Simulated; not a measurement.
# Relaxation of Lu2MgS4

Aim: in Lu2MgS4, a known structure type filled with other elements, at an estimated volume, relax cell and atoms, then read levels, charges and fields where it ends.

Computed, not measured: unnamed code, DFT, r2SCAN, no spin polarisation, plane waves, PAW.

## Step 1: The structure

Cell: a = 7.789 Å, b = 7.845 Å, c = 7.657 Å, α = 63.01°, β = 61.26°, γ = 60.62°. First neighbours, in Å of the first eight atoms: Lu1: 6 S at 2.69 to 2.89; Lu2: 6 S at 2.68 to 2.93; Lu3: 6 S at 2.63 to 2.90; Lu4: 6 S at 2.76 to 2.91; S5: 1 Mg at 2.27, 3 Lu at 2.75 to 2.89; S6: 1 Mg at 2.37, 3 Lu at 2.69 to 2.82; S7: 1 Mg at 2.32, 3 Lu at 2.81 to 2.88; S8: 1 Mg at 2.38, 3 Lu at 2.75 to 2.92.

As a file:

```
CELL_PARAMETERS angstrom
-0.09269 5.44879 5.56497
5.42247 -0.19361 5.66589
5.34941 5.47664 -0.12055
ATOMIC_POSITIONS crystal
Lu 0.62064 0.62967 0.62411
Lu 0.13475 0.63498 0.61570
Lu 0.62852 0.62436 0.12649
Lu 0.62615 0.11558 0.63626
S 0.37836 0.36491 0.38152
S 0.37720 0.87800 0.87109
S 0.36715 0.37649 0.89216
S 0.88721 0.36832 0.87717
S 0.86520 0.38621 0.36266
S 0.88718 0.87699 0.88182
S 0.36890 0.87271 0.37743
S 0.86214 0.88170 0.36139
Mg 0.00779 0.00563 0.00683
Mg 0.25110 0.25770 0.25282
```

It starts from an earlier solution of the starting cell (checkpoint.read).

## Step 2: Relaxing

input.yaml reads:

```yaml
crystal:
  lattice:
    - [-0.09269035, 5.44878566, 5.56497418]
    - [5.42246726, -0.19360576, 5.66588959]
    - [5.34941019, 5.47664299, -0.12054869]
  atoms:
    - { symbol: Lu, position: [0.62064, 0.629673, 0.624107] }
    - { symbol: Lu, position: [0.134754, 0.634981, 0.615701] }
    - { symbol: Lu, position: [0.628523, 0.624363, 0.126493] }
    - { symbol: Lu, position: [0.626149, 0.115582, 0.636264] }
    - { symbol: S, position: [0.378358, 0.364915, 0.381519] }
    - { symbol: S, position: [0.377201, 0.878004, 0.871092] }
    - { symbol: S, position: [0.367152, 0.376493, 0.892156] }
    - { symbol: S, position: [0.887214, 0.368319, 0.877167] }
    - { symbol: S, position: [0.865197, 0.386211, 0.362657] }
    - { symbol: S, position: [0.887183, 0.876988, 0.881821] }
    - { symbol: S, position: [0.368905, 0.872713, 0.377433] }
    - { symbol: S, position: [0.862141, 0.881699, 0.361386] }
    - { symbol: Mg, position: [0.007791, 0.005626, 0.006833] }
    - { symbol: Mg, position: [0.251103, 0.257699, 0.252818] }
kpoints:
  mp_grid: { grid: [3, 3, 3], shift: [0.0, 0.0, 0.5] }
magnetization:
  spin_polarized: false
scf:
  occupations: { method: fermi_dirac }
  lower_state_search: "off"
hamiltonian:
  pseudopotentials: { kind: paw }
  xc: r2scan
basis:
  ecutwfc: 500
  fft_grid_basis: typed
relax:
  max_steps: 60
  cell: { p_target: 0.0 }
  f_tol: 0.03
output:
  forces: true
  stress: true
  eigenvalues: true
  populations: true
  elf: true
  write_potential: true
  volumetric_format: npy
  dos:
    e_range: [-12, 8]
    de: 0.05
    projected: { site_lists: { Lu: [Lu], Mg: [Mg], S: [S] } }
  write_density: true
  bader: false
checkpoint:
  read: saved_state
```

Launch:

```sh
> dft run input.yaml --threads 2 --pin off --max-ram 2560MiB --backend cpu --events-out ev --progress --plain --runs-dir out
```

The log of the run, cut to the lines that bear on the results:

```text
Warning: RAYON_NUM_THREADS=2 ignored (pool sized by the plan → 2); use --threads N
Lu: projections on atomic orbitals take those of the free atom [Kr 4d10] 4f14 5s2 5p6 5d1 6s2, of charge +0.00 (hamiltonian.pseudopotentials.projection_atoms); the dataset's partial waves leave at most 5.1e-5 of an orbital's norm unspanned inside its sphere
[...]
Pseudopotentials: kind: paw
Pseudopotential: Lu, paw, valence charge 25, recommended cutoff 500 eV (meta_gga), Lu.paw
Pseudopotential: S, paw, valence charge 6, recommended cutoff 500 eV (meta_gga), S.paw
Pseudopotential: Mg, paw, valence charge 10, recommended cutoff 500 eV (meta_gga), Mg.paw
Functional definition: r2SCAN
[...]
Crystal: 14 atoms, lattice volume = 342.610 Å³
Basis set: ecut = 500 eV, 8709 PW (Γ), exchange–correlation on 240×240×240 points (64 copies of the dense FFT grid, shifted against one another)
Bands: 101, of which v1, the nominal top of the filled ones, is band 84 counted from 1 (83 counted from 0)
Symmetry: 1 space group operations
Space group: P1 (ITA 1), of the structure as read, at distance tolerance 7.0e-5 Å
k-points: 14 of 27 (time reversal used)
[...]
SCF iter   1: F=-70102.401970 eV  HF=-70102.396539 eV  |F-HF|=5.43e-3  |Δ(HF+E_count)|=         —  Δρ=8.73e-4  dr2=1.72e-3  dr2_τ=3.37e-4  ethr=1.04e-6  ⟨swp⟩=2.8  Hψ=8725  notcnv=0
[...]
relax step   1: F+E_penalty+E_count = -70102.40325135 eV  Δ(F+E_penalty+E_count) = +0.000e0 eV  max|allowed force component| = 1.947e0 eV/Å  Δτ_max = 0.0000 Å  P = -3.963 GPa  Ω = 342.610 Å³  (8 SCF iters, dr2 threshold 1.00e-7 eV, accepted)
[...]
relax step   3: F+E_penalty+E_count = -70104.36866885 eV  Δ(F+E_penalty+E_count) = -2.971e-1 eV  max|allowed force component| = 4.675e-2 eV/Å  Δτ_max = 0.0953 Å  P = -0.064 GPa  Ω = 328.765 Å³  energy of the carried Pulay correction = +2.563e-3 eV  (8 SCF iters, dr2 threshold 1.40e-6 eV, accepted)
[...]
relax step   4: F+E_penalty+E_count = -70104.37187949 eV  Δ(F+E_penalty+E_count) = -3.211e-3 eV  max|allowed force component| = 1.866e-3 eV/Å  Δτ_max = 0.0101 Å  P = -0.011 GPa  Ω = 328.163 Å³  energy of the carried Pulay correction = +2.677e-3 eV  (6 SCF iters, dr2 threshold 2.16e-7 eV, accepted)
```

## Step 3: More of the same log

Output, continued:

```text
Initial wavefunctions: pseudopotential atomic-orbital guess (no wavefunctions were taken with the density)
iter 1 solved again at ethr=5.32e-8 eV; its pass at ethr=3.10e-3 eV (dr2=8.94e-5 eV) is discarded
SCF iter   1: F=-70104.369092 eV  HF=-70104.369082 eV  |F-HF|=1.05e-5  |Δ(HF+E_count)|=         —  Δρ=8.49e-5  dr2=2.29e-6  dr2_τ=1.78e-5  ethr=5.32e-8  ⟨swp⟩=3.8  Hψ=9913  notcnv=0
preconditioner: auto → Resta (q_TF=auto, 2.440 Å⁻¹)  ε∞=7.0  [insulator: Δε(μ)=2.605 eV  Ē_g=9.166 eV  σ=0.100 eV  W_gap=1.00  n_scr=64 (ndim 8)  ℏωp=22.5 eV  f_vac=0.066  D(μ)=0.00/eV (n_scr^D=0)  ε∞_Penn≈7.0]
SCF iter   2: F=-70104.369516 eV  HF=-70104.369514 eV  |F-HF|=2.12e-6  |Δ(HF+E_count)|=   4.32e-4  Δρ=4.28e-5  dr2=6.51e-7  dr2_τ=7.53e-7  ethr=1.37e-9  ⟨swp⟩=2.0  Hψ=2590  notcnv=0
SCF iter   3: F=-70104.369516 eV  HF=-70104.369516 eV  |F-HF|=3.32e-7  |Δ(HF+E_count)|=   2.31e-6  Δρ=1.39e-5  dr2=1.98e-7  dr2_τ=6.91e-8  ethr=3.87e-10  ⟨swp⟩=2.0  Hψ=2562  notcnv=0
SCF iter   4: F=-70104.369516 eV  HF=-70104.369516 eV  |F-HF|=1.94e-9  |Δ(HF+E_count)|=   6.85e-8  Δρ=3.72e-6  dr2=2.80e-8  dr2_τ=1.10e-9  ethr=1.18e-10  ⟨swp⟩=2.0  Hψ=2562  notcnv=0
SCF iter   5: F=-70104.369516 eV  HF=-70104.369516 eV  |F-HF|=5.82e-10  |Δ(HF+E_count)|=   2.92e-9  Δρ=6.77e-7  dr2=3.29e-9  dr2_τ=1.62e-10  ethr=1.67e-11  ⟨swp⟩=2.0  Hψ=2548  notcnv=0
SCF iter   6: F=-70104.369516 eV  HF=-70104.369516 eV  |F-HF|=2.33e-10  |Δ(HF+E_count)|=   1.28e-9  Δρ=2.94e-7  dr2=8.93e-10  dr2_τ=1.53e-11  ethr=1.96e-12  ⟨swp⟩=2.0  Hψ=2500  notcnv=0
SCF iter   7: F=-70104.369516 eV  HF=-70104.369516 eV  |F-HF|=1.31e-10  |Δ(HF+E_count)|=  2.91e-11  Δρ=1.65e-7  dr2=6.41e-11  dr2_τ=1.02e-11  ethr=1.00e-12  ⟨swp⟩=6.1  Hψ=8731  notcnv=0
SCF iter   8: F=-70104.369516 eV  HF=-70104.369516 eV  |F-HF|=1.02e-10  |Δ(HF+E_count)|=  2.91e-11  Δρ=1.05e-7  dr2=2.84e-11  dr2_τ=3.67e-12  ethr=1.00e-12  ⟨swp⟩=6.9  Hψ=7363  notcnv=0
SCF 5 converged in 8 iterations: F = -70104.369516 eV  dr2 = 2.84e-11
relax step   5: F+E_penalty+E_count = -70104.36951636 eV  Δ(F+E_penalty+E_count) = +2.363e-3 eV  max|allowed force component| = 1.825e-3 eV/Å  Δτ_max = 0.0000 Å  P = -0.013 GPa  Ω = 328.163 Å³  stress off target by 3.69e-2 GPa  SCF on the basis re-selected at this cell (its energy is not comparable with the rows above)  (8 SCF iters)
basis re-selected at this cell: Δ(F+E_penalty+E_count) = +2.363e-3 eV, ΔP = -0.002 GPa vs the last step (what re-selecting the basis moved, of the pressure what is left beyond the Pulay correction that the steps carried, after the strain that the cell walked since its last selection, with what the two solves' SCF thresholds leave and, on support functions, any second-order correction that the steps lacked; it is no measure of the basis error at this ecutwfc). This SCF's stress stands 3.69e-2 GPa from its target on what of the cell is left free (relax.cell.stress_tol is 5.00e-2 GPa) and its largest allowed force component is 1.82e-3 eV/Å (relax.f_tol is 3.00e-2 eV/Å): within both
SCF converged after 8 iterations
Free energy (F): -70104.369516 eV
Harris-Foulkes:  -70104.369516 eV  (|F-HF|=1.02e-10)
Internal energy: -70104.369514 eV  (E = F + TS)
E sigma→0 (E₀):  -70104.369515 eV
Entropy (-TS):   -0.000002 eV (-0.000 meV/atom)
Fermi energy:    8.111066 eV
--- Per-component energies (eV) ---
  E_band       = -1246.326935
  E_kinetic    = 2688.970401
  E_local      = -38043.233879  (includes V_loc(G=0)·N_el)
  E_nonlocal   = 2694.571210
  E_hartree    = 15998.980331
  E_xc         = -1656.086636
  E_vxc        = -2015.386109  (∫ρ·V_xc dr)
  E_paw        = -35001.828817  (= ΣΔE_a)
  E_vpaw       = 1326.661911  (= ΣTr[D̂ρ^β])
  E_aug_tail   = 0.000058  (compensation charges beyond the density's cutoff)
  E_vtau       = 104.128801  (kinetic-family band-sum trace: ∫τ·v_τ [+ j·A + Jᵃ·Aᵃ] dr)
  E_ewald      = -16787.521723
  E_core_change = 1.779542  (= ΣΔE_core)
  E_smearing   = -0.000002  (= −TS)
  E_closure    = 0.000000  (closes the sum)
  Σ components = -70104.369516   (vs F -70104.369516, Δ=0.00e0)
--- Forces (eV/Å), atoms counted from 1 ---
  atom   1  Lu     0.00043830    -0.00024594    -0.00025315
  atom   2  Lu     0.00033488     0.00124656    -0.00020287
  atom   3  Lu     0.00074206     0.00037707     0.00056213
  atom   4  Lu    -0.00003340    -0.00026280     0.00071641
  atom   5  S     -0.00174849    -0.00136741    -0.00048676
  atom   6  S      0.00182556    -0.00074873    -0.00035856
  atom   7  S      0.00093822     0.00121073    -0.00030891
  atom   8  S     -0.00121154     0.00117866     0.00067445
  atom   9  S     -0.00045147     0.00034558    -0.00066770
  atom  10  S      0.00060224    -0.00006246    -0.00004079
  atom  11  S      0.00054325    -0.00061768    -0.00000631
  atom  12  S     -0.00124019    -0.00032827     0.00074195
  atom  13  Mg    -0.00013995    -0.00011522    -0.00054072
  atom  14  Mg    -0.00059110    -0.00063819     0.00017370
  max |Σ_I F_I| component: 2.81e-5 eV/Å
--- Stress (GPa, compression-positive) ---
       -0.031098      -0.009749      -0.002776
       -0.009749      -0.019956      -0.001201
       -0.002776      -0.001201       0.012143
  P = ⅓ Tr σ = -0.0130 GPa (-0.130 kbar)
--- Band table (eV; the first three rows and the last of 14) ---
  k-point 0: bands = ["-70.8263", "-70.8262", "-49.6293", "-49.6254", "-49.6253", "-49.6238", "-35.9261", "-35.9260", "-35.9257", "-35.9256", "-35.9255", "-35.9255", "-19.8396", "-19.7418", "-19.7395", "-19.7392", "-19.6829", "-19.6823", "-19.6537", "-19.6457", "-19.6454", "-19.6368", "-19.6366", "-19.6337", "-5.7224", "-4.8485", "-4.8190", "-4.8184", "-4.7421", "-4.6219", "-4.6143", "-4.6138", "2.3140", "3.0452", "3.0453", "3.0580", "3.1832", "3.1897", "3.1897", "3.2019", "3.2058", "3.2060", "3.2136", "3.2136", "3.2161", "3.2264", "3.2506", "3.2508", "3.2652", "3.2653", "3.2759", "3.2760", "3.2772", "3.2773", "3.2774", "3.2817", "3.2820", "3.2820", "3.2839", "3.2859", "3.2878", "3.2897", "3.2970", "3.2971", "3.3502", "4.2061", "4.2078", "4.9627", "4.9636", "4.9648", "5.1514", "5.1523", "5.1886", "5.2498", "5.2522", "5.3302", "5.4718", "5.4724", "5.9636", "5.9647", "6.1422", "6.4314", "6.7482", "6.7494", "9.3549", "9.7632", "9.7658", "11.0804", "11.1578", "11.1599", "11.7098", "11.9568", "12.2015", "12.2041", "12.2388", "12.6352", "12.6370", "13.0068", "13.2435", "13.2470", "13.3325"]
  k-point 1: bands = ["-70.8263", "-70.8262", "-49.6287", "-49.6254", "-49.6253", "-49.6244", "-35.9261", "-35.9260", "-35.9257", "-35.9256", "-35.9255", "-35.9255", "-19.8132", "-19.7275", "-19.7262", "-19.7260", "-19.6960", "-19.6697", "-19.6692", "-19.6683", "-19.6679", "-19.6411", "-19.6407", "-19.6337", "-5.4173", "-5.1218", "-4.8680", "-4.7921", "-4.7918", "-4.6435", "-4.6433", "-4.5997", "2.9655", "2.9779", "3.1476", "3.1929", "3.1931", "3.1955", "3.1956", "3.2005", "3.2112", "3.2113", "3.2293", "3.2317", "3.2318", "3.2332", "3.2334", "3.2488", "3.2603", "3.2604", "3.2707", "3.2723", "3.2724", "3.2762", "3.2769", "3.2770", "3.2802", "3.2825", "3.2825", "3.2844", "3.2888", "3.4262", "3.5704", "3.5706", "3.8595", "4.1323", "4.1328", "4.5247", "4.5250", "4.7786", "4.8200", "4.8630", "5.1401", "5.1406", "5.1608", "5.1627", "5.1901", "5.4706", "5.4713", "5.9579", "5.9609", "6.3430", "6.5509", "6.5545", "10.2221", "10.4491", "10.4502", "10.7555", "11.2301", "11.4413", "11.4432", "11.7140", "11.7158", "13.0026", "13.0083", "13.2634", "13.4969", "13.4975", "13.5466", "13.5496", "13.5713"]
  k-point 2: bands = ["-70.8263", "-70.8262", "-49.6286", "-49.6261", "-49.6253", "-49.6237", "-35.9261", "-35.9260", "-35.9257", "-35.9256", "-35.9255", "-35.9255", "-19.8217", "-19.7448", "-19.7278", "-19.7272", "-19.6845", "-19.6755", "-19.6720", "-19.6580", "-19.6498", "-19.6410", "-19.6404", "-19.6360", "-5.5763", "-4.9115", "-4.8510", "-4.7975", "-4.7970", "-4.6667", "-4.6397", "-4.6130", "2.5983", "3.1127", "3.1494", "3.1535", "3.1758", "3.1923", "3.2010", "3.2095", "3.2116", "3.2143", "3.2162", "3.2185", "3.2225", "3.2310", "3.2523", "3.2530", "3.2590", "3.2673", "3.2708", "3.2710", "3.2746", "3.2754", "3.2770", "3.2775", "3.2781", "3.2816", "3.2817", "3.2848", "3.2882", "3.3539", "3.4367", "3.4698", "3.5751", "4.1095", "4.3089", "4.5531", "4.7374", "4.7509", "5.0237", "5.1043", "5.1528", "5.2231", "5.2632", "5.3172", "5.3864", "5.4601", "5.7536", "5.7648", "6.0655", "6.1379", "6.5323", "6.5643", "9.7118", "10.2058", "10.3158", "10.8801", "11.3544", "11.4808", "11.5960", "12.1436", "12.3581", "12.4425", "12.5699", "12.5830", "12.7485", "12.8320", "13.0195", "13.3111", "13.3631"]
  k-point 13: bands = ["-70.8263", "-70.8262", "-49.6276", "-49.6270", "-49.6254", "-49.6238", "-35.9261", "-35.9260", "-35.9257", "-35.9256", "-35.9255", "-35.9255", "-19.7928", "-19.7560", "-19.7127", "-19.7104", "-19.6957", "-19.6815", "-19.6752", "-19.6606", "-19.6560", "-19.6551", "-19.6443", "-19.6399", "-5.2931", "-5.0951", "-4.9325", "-4.9011", "-4.7566", "-4.6679", "-4.6421", "-4.6159", "3.0445", "3.0929", "3.1601", "3.1736", "3.1853", "3.1935", "3.2040", "3.2139", "3.2153", "3.2221", "3.2285", "3.2316", "3.2381", "3.2395", "3.2503", "3.2531", "3.2572", "3.2575", "3.2628", "3.2665", "3.2670", "3.2761", "3.2770", "3.2780", "3.2800", "3.2813", "3.2828", "3.2854", "3.3502", "3.4968", "3.6354", "3.7408", "3.8693", "4.1453", "4.2880", "4.3847", "4.5089", "4.5578", "4.6356", "4.9347", "5.0289", "5.1691", "5.1849", "5.1962", "5.3754", "5.4184", "5.4790", "5.8384", "5.9402", "6.0025", "6.1893", "6.3426", "10.4480", "10.6419", "10.8221", "10.9628", "11.1205", "11.6327", "11.9516", "11.9658", "12.1173", "12.4577", "12.5085", "12.6282", "12.6691", "12.6864", "12.7988", "13.0894", "13.5270"]
--- Relaxed structure (4 steps of the walk, 4 accepted, 1 SCFs on fresh bases) ---
  F+E_penalty+E_count = -70104.36951636 eV   max|allowed force component| = 1.825e-3 eV/Å   (the final SCF, on the basis selected at the relaxed cell)
  cell:  # Å, volume = 328.1633 Å³
    - [0.0009305313933005051, 5.4766790900764075, 5.471615188526544]
    - [5.478748869770971, 0.000807346570561196, 5.471674046032591]
    - [5.4773487122833355, 5.475508802113478, 0.0021601942377539735]
  atoms:
    - { symbol: Lu, position: [0.6258914671161118, 0.6266518894722964, 0.6262111707708906] }
    - { symbol: Lu, position: [0.1258523088169317, 0.6267063364744081, 0.6262137865015814] }
    - { symbol: Lu, position: [0.6258910111559042, 0.6266250989054662, 0.12624102552310923] }
    - { symbol: Lu, position: [0.6258666252433613, 0.12664964766256304, 0.6263033284751818] }
    - { symbol: S, position: [0.3813571655155662, 0.38227397220316206, 0.38226402241917956] }
    - { symbol: S, position: [0.39296573814355384, 0.8706477790260023, 0.8706278478016746] }
    - { symbol: S, position: [0.3814486924870328, 0.3821622564094211, 0.8591938150640483] }
    - { symbol: S, position: [0.8698769375635131, 0.3937266491518884, 0.8707636830106896] }
    - { symbol: S, position: [0.8588465109751474, 0.38262122392035425, 0.38183565007896303] }
    - { symbol: S, position: [0.870407415806117, 0.8710306011413067, 0.8703050777761906] }
    - { symbol: S, position: [0.3818620331133129, 0.8596068666029602, 0.38168845337856283] }
    - { symbol: S, position: [0.8702312804347803, 0.8712247186980623, 0.3932942057096007] }
    - { symbol: Mg, position: [0.0009135078415291606, 0.0016842553307117947, 0.0011636685046624937] }
    - { symbol: Mg, position: [0.25090030578713507, 0.2516547050013997, 0.2513412649856649] }
--- Löwdin populations: 14 sites ---
  site symbol       q [e]
     0     Lu     24.3280
     1     Lu     24.3281
     2     Lu     24.3295
     3     Lu     24.3281
     4      S      6.6473
     5      S      6.6474
     6      S      6.6479
     7      S      6.6474
     8      S      6.6475
     9      S      6.6473
    10      S      6.6474
    11      S      6.6479
    12     Mg      8.5080
    13     Mg      8.5080
  spilling = 0.002918 (of n_electrons = 168.000000)
```

It took 6.5 min on 2 threads of Intel Xeon Platinum 8259CL at 2.50GHz (Skylake/Cascade Lake), shared host; peak memory 1.8 GiB.

The steps of the relaxation:

| step | energy from step 1 (eV/cell) | largest force component (eV/Å) | pressure (GPa) | volume (Å³) |
| --- | --- | --- | --- | --- |
| 1 | 0.0000 | 1.9469 | -3.96 | 342.61 |
| 2 | -1.6684 | 0.6447 | 3.65 | 314.52 |
| 3 | -1.9654 | 0.0467 | -0.06 | 328.76 |
| 4 | -1.9686 | 0.0019 | -0.01 | 328.16 |
| 5 | -1.9663 | 0.0018 | -0.01 | 328.16 |

Step 1 is the start. Step 5 repeats the geometry before on a plane-wave basis chosen anew for that cell, so the energy can jump there without any move; the table keeps such jumps.

| input's cell | before | after | change |
| --- | --- | --- | --- |
| a (Å) | 7.789 | 7.742 | -0.6 % |
| b (Å) | 7.845 | 7.743 | -1.3 % |
| c (Å) | 7.657 | 7.745 | +1.2 % |
| α (°) | 63.01 | 59.96 | -3.05° |
| β (°) | 61.26 | 59.97 | -1.29° |
| γ (°) | 60.62 | 60.03 | -0.60° |
| volume (Å³/atom) | 24.47 | 23.44 | -4.2 % |

The atom that moved most is S12, by 0.25 Å, apart from the change of the cell.

## Step 4: Total and projected density of states

States per cell by energy window, from dos.tsv and pdos.tsv (tetrahedra; eV from the Fermi level):

| from | to | total | Lu d | Lu f | S p |
| --- | --- | --- | --- | --- | --- |
| -5.5 | -5.0 | 2.21 | 0.23 | 0.67 | 1.05 |
| -5.0 | -4.5 | 59.88 | 0.70 | 53.95 | 4.47 |
| -4.5 | -4.0 | 3.81 | 0.42 | 0.59 | 2.34 |
| -4.0 | -3.5 | 6.43 | 0.77 | 0.24 | 5.08 |
| -3.5 | -3.0 | 8.15 | 1.18 | 0.17 | 6.47 |
| -3.0 | -2.5 | 12.60 | 1.82 | 0.20 | 10.22 |
| -2.5 | -2.0 | 5.41 | 0.42 | 0.11 | 4.69 |
| -2.0 | -1.5 | 5.04 | 0.18 | 0.11 | 4.62 |
| -1.5 | -1.0 | 0.39 | 0.01 | 0.01 | 0.36 |
| -1.0 | -0.5 | 0.00 | 0.00 | 0.00 | 0.00 |
| -0.5 | 0.0 | 0.00 | 0.00 | 0.00 | 0.00 |
| 0.0 | 0.5 | 0.00 | 0.00 | 0.00 | 0.00 |
| 0.5 | 1.0 | 0.00 | 0.00 | 0.00 | 0.00 |
| 1.0 | 1.5 | 0.08 | 0.05 | 0.00 | 0.01 |
| 1.5 | 2.0 | 1.11 | 0.79 | 0.00 | 0.10 |
| 2.0 | 2.5 | 3.65 | 2.81 | 0.00 | 0.36 |
| 2.5 | 3.0 | 3.12 | 2.31 | 0.00 | 0.32 |
| 3.0 | 3.5 | 3.69 | 2.57 | 0.00 | 0.34 |

On the mesh the valence top lies at -1.36 eV and the conduction bottom at 1.24 eV on this scale.

## Step 5: How the electrons are shared

By element, from the tables in the log (a charge is positive for electrons lost): Löwdin charges also hold the electrons that the projection spills.

| element | atoms | Löwdin charge (e) |
| --- | --- | --- |
| Lu | 4 | +0.67 |
| S | 8 | -0.65 |
| Mg | 2 | +1.49 |

The Löwdin projection spills 0.3 % of the electrons and depends on the orbitals chosen; where it disagrees with Bader's partition, neither is an observable.

(Continued in part 2 of 2.)
